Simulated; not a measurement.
Molecular dynamics on a 2×2×2 supercell (24 atoms) of Ag₂S (antifluorite), relaxed with r2SCAN. Forces come from r2SCAN: Langevin thermostat and barostat (NPT), 1300 K, steps of 1.5 fs. Classical nuclei, no spin polarisation; a few dozen steps show the first response, not equilibrium. The structure comes from a prototype and may be hypothetical.

```yaml
crystal:
  lattice:
    - [0.0, 6.1933224624, 6.1933224624]
    - [6.1933224624, 0.0, 6.1933224624]
    - [6.1933224624, 6.1933224624, 0.0]
  atoms:
    - { symbol: S, position: [0.0, 0.0, 0.0] }
    - { symbol: Ag, position: [0.125, 0.125, 0.125] }
    - { symbol: Ag, position: [0.375, 0.375, 0.375] }
    - { symbol: S, position: [0.0, 0.0, 0.5] }
    - { symbol: Ag, position: [0.125, 0.125, 0.625] }
    - { symbol: Ag, position: [0.375, 0.375, 0.875] }
    - { symbol: S, position: [0.0, 0.5, 0.0] }
    - { symbol: Ag, position: [0.125, 0.625, 0.125] }
    - { symbol: Ag, position: [0.375, 0.875, 0.375] }
    - { symbol: S, position: [0.0, 0.5, 0.5] }
    - { symbol: Ag, position: [0.125, 0.625, 0.625] }
    - { symbol: Ag, position: [0.375, 0.875, 0.875] }
    - { symbol: S, position: [0.5, 0.0, 0.0] }
    - { symbol: Ag, position: [0.625, 0.125, 0.125] }
    - { symbol: Ag, position: [0.875, 0.375, 0.375] }
    - { symbol: S, position: [0.5, 0.0, 0.5] }
    - { symbol: Ag, position: [0.625, 0.125, 0.625] }
    - { symbol: Ag, position: [0.875, 0.375, 0.875] }
    - { symbol: S, position: [0.5, 0.5, 0.0] }
    - { symbol: Ag, position: [0.625, 0.625, 0.125] }
    - { symbol: Ag, position: [0.875, 0.875, 0.375] }
    - { symbol: S, position: [0.5, 0.5, 0.5] }
    - { symbol: Ag, position: [0.625, 0.625, 0.625] }
    - { symbol: Ag, position: [0.875, 0.875, 0.875] }
kpoints:
  mp_grid: { grid: [2, 2, 2] }
hamiltonian:
  xc: r2scan
scf:
  occupations: { method: fermi_dirac, width: 0.112 }
md:
  ensemble: npt_langevin
  temperature: 1300
  timestep: 1.5
  n_steps: 30
  initial_velocities: maxwell_boltzmann
  seed: 7987
```

Run as `dft run input.yaml --threads 4 --pin off --max-ram 3686MiB --backend cpu --events-out ev --progress --plain --runs-dir out`. It ended after 7.6 min on 4 threads of Arm Neoverse N1 (shared host), load about 0.9 per core; peak host memory 3.2 GiB.

| step | t (fs) | T (K) | free energy F from step 0 (meV/atom) | kinetic energy (meV/atom) | pressure (GPa) | volume (Å³/atom) | largest force (eV/Å) |
| --- | --- | --- | --- | --- | --- | --- | --- |
| 0 | 0 | 1246 | 0.0 | 161.0 | 1.10 | 19.80 | 0.00 |
| 1 | 1.5 | 1159 | 0.2 | 149.9 | 1.05 | 19.80 | 0.09 |
| 2 | 3 | 1185 | 0.7 | 153.1 | 1.07 | 19.80 | 0.19 |
| 3 | 4.5 | 1108 | 1.6 | 143.2 | 1.02 | 19.81 | 0.29 |
| 4 | 6 | 1105 | 2.9 | 142.8 | 1.02 | 19.82 | 0.40 |
| 5 | 7.5 | 1134 | 4.5 | 146.6 | 1.05 | 19.83 | 0.50 |
| 6 | 9 | 1080 | 6.5 | 139.5 | 1.03 | 19.84 | 0.61 |
| 7 | 10.5 | 991 | 8.7 | 128.1 | 1.00 | 19.85 | 0.72 |

The temperature goes from 1246 K to 991 K in 10.5 fs. The job's limit cut the run after 7 of 30 steps.

Positions (Å) and forces (eV/Å) at step 7:
```
cell (Å): 0.000 6.199 6.199; 6.199 0.000 6.199; 6.199 6.199 0.000
S   -0.024  -0.117   0.050     0.100   0.510  -0.127
Ag   1.575   1.530   1.513    -0.030   0.056  -0.030
Ag   4.629   4.621   4.612    -0.022   0.185   0.050
S    3.213   3.051  -0.026    -0.459  -0.067  -0.053
Ag   4.622   4.679   1.532    -0.140   0.007   0.068
Ag   7.769   7.792   4.713    -0.146  -0.089  -0.017
S    3.149   0.030   3.119    -0.225  -0.147   0.021
Ag   4.585   1.532   4.661     0.210  -0.027   0.058
Ag   7.791   4.647   7.744     0.046  -0.012  -0.212
S    6.114   3.167   3.130     0.521  -0.477  -0.144
Ag   7.735   4.640   4.635     0.143   0.000   0.015
Ag  10.865   7.744   7.744    -0.027   0.012   0.065
S    0.053   3.156   3.066    -0.050  -0.542  -0.033
Ag   1.561   4.674   4.645    -0.101  -0.055   0.157
Ag   4.685   7.737   7.747     0.088  -0.028   0.010
S    3.033   6.114   3.142     0.146   0.644  -0.194
Ag   4.712   7.762   4.647     0.068  -0.102  -0.148
Ag   7.754  10.908   7.767     0.115  -0.153   0.096
S    3.144   3.133   6.169    -0.260  -0.267   0.464
Ag   4.642   4.624   7.788    -0.089   0.028   0.040
Ag   7.707   7.768  10.836    -0.041   0.074  -0.006
S    6.159   6.093   6.192     0.252   0.318  -0.014
Ag   7.737   7.748   7.730     0.008   0.053   0.018
Ag  10.892  10.798  10.837    -0.106   0.078  -0.084
```
